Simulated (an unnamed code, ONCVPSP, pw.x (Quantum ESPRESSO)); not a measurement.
**From atom to crystal: ONCV potential for tantalum (Ta)**

ONCVPSP 4.0.1 input, shortened (lines: element, Z, core and valence counts, functional; n l f; lmax; l rc ep ncon nbas qcut; lloc lpopt rc5 dvloc0; l nproj debl; icmod fcfact rcfact), PBE, scalar-relativistic:

```
  Ta 73.00   10    4        4      upf
    1    0    2.00
    2    0    2.00
    2    1    6.00
    3    0    2.00
    3    1    6.00
    3    2   10.00
    4    0    2.00
    4    1    6.00
    4    2   10.00
    4    3   14.00
    5    0    2.00
    5    1    6.00
    5    2    3.00
    6    0    1.00
    2
    0    1.85    0.00    3    6    5.90
    1    1.65    0.00    4    7    8.70
    2    2.85    0.00    4    9    6.70
    4    5    1.25    0.00
    0    2    2.10
    1    2    1.00
    2    2    2.00
    1    0.30    0.00
```

In the p channel the program set the typed energies aside and used -1.713, 0.250 Ha.

Atomic tests: cutoffs needed: 25 Ha and 29 Ha (the cutoffs (Ha) at which the residual kinetic energy of the hardest occupied pseudo-wave falls to 1 and 0.1 mHa per electron); ghost test: no bound ghost flagged; GHOST(+) flagged for s at 98.8 eV; largest excitation error: -32 meV (all-electron minus pseudo) for 5s2 5p6 5d2 6s0, out of 4 test configurations.

Crystal test: fcc Ta in pw.x 7.5, no spin, 13³ k-points, Fermi–Dirac smearing 0.01 Ry, cutoffs 70/280 Ry. The reference is all-electron LAPW (unnamed code) with the same functional, mesh and smearing; V0 and B0 come from Birch–Murnaghan fits to the pressures at five volumes. Errors are pseudo minus all-electron; Δ is the rms difference of the E(V) curves that follow from these fits, minima aligned, over ±6 % about the mean V0. Mesh and smearing are coarse, so the numbers serve the comparison and aren't converged zero-temperature values; the lattice is a test structure that the element need not adopt.

```
V (Å³/atom)  P all-electron (GPa)  P pseudo (GPa)
     17.984                  9.60            6.96
     18.458                  4.06            1.67
     18.931                 -0.85           -3.02
     19.404                 -5.22           -7.19
     19.878                 -9.10          -10.89
```

All-electron: a0 = 4.224 Å (V0 = 18.84 Å³/atom), B0 = 188.4 GPa.

Pseudopotential: mean pressure error (GPa): -2.19; a0 (Å): 4.207; a0 error (%): -0.40; B0 error (%): -0.2; Δ (meV/atom): 9.3.

Question: At the middle volume, how do free energy and pressure move when the wave cutoff is lowered (ecutrho kept at four times it)?

Answer:

```csv
cutoff (Ry),shift of F (meV/atom),shift of P (GPa)
32,+1932.7,-37.19
42,+511.0,-19.07
56,+34.3,-2.48
```

The 8 pw.x runs together took about 2.5 min on one core of a shared server CPU.
